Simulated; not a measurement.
Theory: DFT PBE, scalar-relativistic, plane waves, PAW. All cells share a 420 eV cutoff and Γ-centred k meshes spaced about 0.3 Å⁻¹ or finer (0.25 for metals, 2π included). Collinear spin in cells that started with moments and kept them past the coarse steps, no spin elsewhere.

All energies are static (0 K, no zero-point motion). All come from trial cells, and lower structures may exist.

Question: Which of these relaxed structures of AlO6 is the lowest in energy?
A.

```
Al O
1.0
     2.66222    1.53703    3.44959
    -2.66222    1.53703    3.44959
     0.00000   -3.07406    3.44959
Al O
1 6
Cartesian
  0.0000 0.0000 0.0000
  -1.2891 0.7442 2.3849
  1.2891 -0.7442 7.9639
  1.2891 0.7442 2.3849
  -1.2891 -0.7442 7.9639
  0.0000 -1.4885 2.3849
  0.0000 1.4885 7.9639
```

B.

```
Al O
1.0
     3.64090    0.00000    0.00000
     0.00000    3.64090    0.00000
     0.00000    0.00000    8.85597
Al O
1 6
Direct
  0.00000 0.00000 0.00000
  0.50000 0.50000 0.43118
  0.50000 0.50000 0.56882
  0.00000 0.50000 0.91690
  0.50000 0.00000 0.08310
  0.50000 0.00000 0.91690
  0.00000 0.50000 0.08310
```

C.

```
Al O
1.0
     2.97873    0.00000    0.00000
    -1.48937    2.57966    0.00000
     0.00000    0.00000   13.66760
Al O
1 6
Cartesian
  0.0000 0.0000 0.0000
  0.0000 1.7198 8.4339
  0.0000 1.7198 9.6489
  1.4894 0.8599 5.2337
  1.4894 0.8599 4.0187
  1.4894 0.8599 12.7806
  0.0000 1.7198 0.8870
```

Answer: C. It has space group P-3m1 (No. 164); the next, A, with space group R-3m (No. 166), lies 221 meV/atom higher. Largest moments: C 0.6 μB, A no spin, B 0.6 μB. Counting O atoms around Al (those within 1.25 times the shortest such distance or 1.15 times the sum of covalent radii), the lowest and the next both have Al 6. The lowest and the next both hold O–O pairs.

No dispersion correction is applied, so the spacing and binding between layers, chains or molecules are poorly described (P-3m1, P4/mmm), and this can change margins and order among such cells. In R-3m an odd number of electrons in the primitive cell allows no gap without spin; a larger cell or a magnetic state could open one. The magnetic state reached may not be the lowest. The P-3m1 cell has imaginary phonons, to 70i cm⁻¹ on its k mesh, which in a cell without a gap can be an artefact. Without a clear test, and held by symmetry: R-3m and P4/mmm. Some candidate types were left out of the draw beforehand, so a known form may be missing.

Run times: 6 of the runs behind this (PBE cell relaxation; inputs of 7 atoms) needed 7.8 s to 7 min of wall time each (median 46 s), on one thread of Intel Xeon Platinum 8488C (Sapphire Rapids). Launch command: `dft run input.yaml --threads 1 --pin off --max-ram 2560MiB --backend cpu --events-out ev --progress --plain --runs-dir out`. The hosts were shared, so the times are rough. The program was a development build.
